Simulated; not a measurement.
**YbS (zincblende type): a single-point run**

The task is a single-point run on YbS (zincblende type). The structure is shown as the input types it.

Computed with an electronic-structure code (DFT, PBEsol, all-electron LAPW, scalar-relativistic, unless a step's input says otherwise).

5 further runs of the same task are left out: 5 that didn't finish.

### Step 1. The structure to begin with

The structure is cubic, space group F-43m (No. 216). The conventional cell has a = 5.803 Å, b = 5.803 Å, c = 5.803 Å, α = 90.00°, β = 90.00°, γ = 90.00°. Yb (site symmetry -43m) is surrounded by 4 S at 2.51 Å. Around S (site symmetry -43m) lie 4 Yb at 2.51 Å.

Structure file:

```cif
data_structure
_symmetry_space_group_name_H-M 'F-43m'
_symmetry_Int_Tables_number 216
_cell_length_a 5.8034
_cell_length_b 5.8034
_cell_length_c 5.8034
_cell_angle_alpha 90.000
_cell_angle_beta 90.000
_cell_angle_gamma 90.000
_cell_volume 195.45
loop_
_atom_site_label
_atom_site_type_symbol
_atom_site_symmetry_multiplicity
_atom_site_Wyckoff_symbol
_atom_site_fract_x
_atom_site_fract_y
_atom_site_fract_z
_atom_site_occupancy
Yb1 Yb 4 a 0.00000 0.00000 0.00000 1
S1 S 4 d 0.25000 0.25000 0.75000 1
```

### Step 2. Running it

input.yaml

```yaml
crystal:
  lattice:
    - [0.0, 2.9016881429, 2.9016881429]
    - [2.9016881429, 0.0, 2.9016881429]
    - [2.9016881429, 2.9016881429, 0.0]
  atoms:
    - { symbol: Yb, position: [0.0, 0.0, 0.0] }
    - { symbol: S, position: [0.25, 0.25, 0.25] }
kpoints:
  mp-grid: { grid: [11, 11, 11] }
scf:
  occupations: { method: fermi_dirac, width: 0.08 }
  max_iter: 50
hamiltonian:
  xc: pbesol
  pseudopotentials: { kind: all_electron, lapw: { basis_error: 0.001 } }
output:
  forces: true
  stress: true
  eigenvalues: true
  populations: true
```

Started as:

```bash
$ dft run input.yaml --threads 1 --pin off --max-ram 3072MiB --backend cpu --events-out ev --progress --plain --runs-dir out
```

**Question.** How will this run end, and is anything wrong with its input?

The run ended at the input check. It says: «line 10 column 3: unknown field `mp-grid`, expected one of mp_grid, list, band_path, initial_grid, further_shifts»

In the input, kpoints.mp-grid.grid is [11, 11, 11]. One keyword is written wrongly, so the input can't be read.

Fix: correct the name of the key.
